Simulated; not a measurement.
The cell is YN in the zincblende structure; cell and atoms were relaxed with r2SCAN. Y is surrounded by 4 N at 2.28 Å; N is surrounded by 4 Y at 2.28 Å.

Space group F-43m (No. 216). a = 5.267 Å, b = 5.267 Å, c = 5.267 Å, α = 90.00°, β = 90.00°, γ = 90.00°
```
atom  site  symmetry       x       y       z
   Y    4a      -43m  0.0000  0.0000  0.0000
   N    4d      -43m  0.2500  0.2500  0.7500
```

5 runs of the program on this cell differ in the functional (and in the settings that go with it). Levels are in eV from each run's valence top; v1 is the last filled band, c1 the first empty one.

Run A, mean stress -0.4 GPa (compression positive):

| point | v5 | v3 | v1 | c1 | c2 | c3 |
| --- | --- | --- | --- | --- | --- | --- |
| Γ | -21.24 | -1.64 | -1.64 | 3.10 | 6.75 | 6.75 |
| X | -21.46 | -2.69 | -0.03 | 3.32 | 6.46 | 8.43 |
| U | -21.41 | -2.10 | -0.36 | 3.33 | 6.37 | 7.08 |

Run B, mean stress 0.0 GPa (compression positive):

| point | v5 | v3 | v1 | c1 | c2 | c3 |
| --- | --- | --- | --- | --- | --- | --- |
| Γ | -20.81 | -1.59 | -1.59 | 2.51 | 5.95 | 5.95 |
| X | -21.01 | -2.60 | -0.03 | 2.67 | 5.70 | 7.57 |
| U | -20.97 | -2.03 | -0.35 | 2.68 | 5.61 | 6.28 |

Run C, mean stress -0.9 GPa (compression positive):

| point | v5 | v3 | v1 | c1 | c2 | c3 |
| --- | --- | --- | --- | --- | --- | --- |
| Γ | -21.44 | -1.67 | -1.67 | 3.74 | 7.65 | 7.65 |
| X | -21.67 | -2.81 | -0.04 | 4.07 | 7.27 | 9.35 |
| U | -21.63 | -2.19 | -0.37 | 4.09 | 7.18 | 7.95 |

Run D, mean stress +0.7 GPa (compression positive):

| point | v5 | v3 | v1 | c1 | c2 | c3 |
| --- | --- | --- | --- | --- | --- | --- |
| Γ | -20.15 | -1.55 | -1.55 | 2.07 | 5.46 | 5.46 |
| X | -20.35 | -2.59 | -0.03 | 2.31 | 5.18 | 7.01 |
| U | -20.31 | -2.02 | -0.34 | 2.31 | 5.12 | 5.78 |

Run E, mean stress -5.4 GPa (compression positive):

| point | v5 | v3 | v1 | c1 | c2 | c3 |
| --- | --- | --- | --- | --- | --- | --- |
| Γ | -20.04 | -1.57 | -1.57 | 1.99 | 5.39 | 5.39 |
| X | -20.24 | -2.65 | -0.03 | 2.20 | 5.09 | 6.95 |
| U | -20.20 | -2.06 | -0.34 | 2.20 | 5.04 | 5.71 |

Q: Match the runs to LDA, PBE, r2SCAN, r2SCANh, PBE0.

A: A is r2SCANh, B is r2SCAN, C is PBE0, D is PBE, E is LDA. In order of the gap: LDA 1.99, PBE 2.07, r2SCAN 2.51, r2SCANh 3.10, PBE0 3.74 eV. The stress vanishes for r2SCAN, which relaxed the cell.

(Calculated; spin-unpolarised; the phase may be known or hypothetical.)

Spin-orbit coupling is left out.

The program warns that its thresholds are loose for a hybrid's stress.

The meshes of the hybrids are coarse, so their gaps aren't converged to the digits shown.

Wall-clock times with 2 atoms in the input: LDA single point, 1.2 s; PBE band structure, 1.5 s; r2SCAN single point, 2.5 s; r2SCAN relaxation, 6.3 s; PBE relaxation, 6.5 s; PBE0 single point, 34 s; r2SCANh single point, 53 s. They ran on 2 threads of Arm Neoverse V1. Launch command: `dft run input.yaml --threads 2 --pin off --max-ram 2211MiB --backend cpu --events-out ev --progress --plain --runs-dir out`. This isn't a like-for-like benchmark. The hosts were shared, and the program was a development build.
